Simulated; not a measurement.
The calculation used DFT PBE, scalar-relativistic, plane waves, PAW. Several structures of Zn3GeO were relaxed, and the powder pattern of one of them was computed from 10° to 70° in 2θ (λ = 1.5406 Å; lines under 1 % are left out).

Cu Kα1 powder pattern (kinematic, no thermal factors).
| 2θ (°) | relative intensity |
| --- | --- |
| 19.54 | 3 |
| 22.96 | 100 |
| 39.67 | 90 |
| 46.34 | 92 |
| 46.92 | 18 |
| 63.09 | 43 |

**Question.** Which structure gives it?
A.

```
Zn Ge O
1.0
     3.03373    0.00000    0.00000
     0.00000    3.03373    0.00000
     0.00000    0.00000    8.37415
Zn Ge O
3 1 1
Direct
  0.00000 0.00000 0.80374
  0.00000 0.00000 0.19626
  0.50000 0.50000 0.00000
  0.00000 0.00000 0.50000
  0.50000 0.50000 0.50000
```

B.

```
Zn Ge O
1.0
     5.24209    0.00000    0.00000
    -2.62104    4.53978    0.00000
     0.00000    0.00000    3.86961
Zn Ge O
3 1 1
Direct
  0.50000 0.00000 0.50000
  0.00000 0.50000 0.50000
  0.50000 0.50000 0.50000
  0.00000 0.00000 0.50000
  0.00000 0.00000 0.00000
```

C.

```
Zn Ge O
1.0
     3.81136    0.00000    0.00000
     0.00000    3.81136    0.00000
     0.00000    0.00000    6.37411
Zn Ge O
3 1 1
Direct
  0.50000 0.00000 0.32945
  0.00000 0.00000 0.99492
  0.00000 0.50000 0.32945
  0.00000 0.00000 0.60682
  0.50000 0.50000 0.17732
```

**Answer.** B. Its strongest line, at 2θ = 22.96°, has d = λ/(2 sin θ) = 3.870 Å and is the (0 0 1) reflection of the conventional P6/mmm cell with a = 5.242 Å, c = 3.870 Å. The others have their strongest lines at 44.0° (A); 44.0° (C).

The cells needn't be stable.
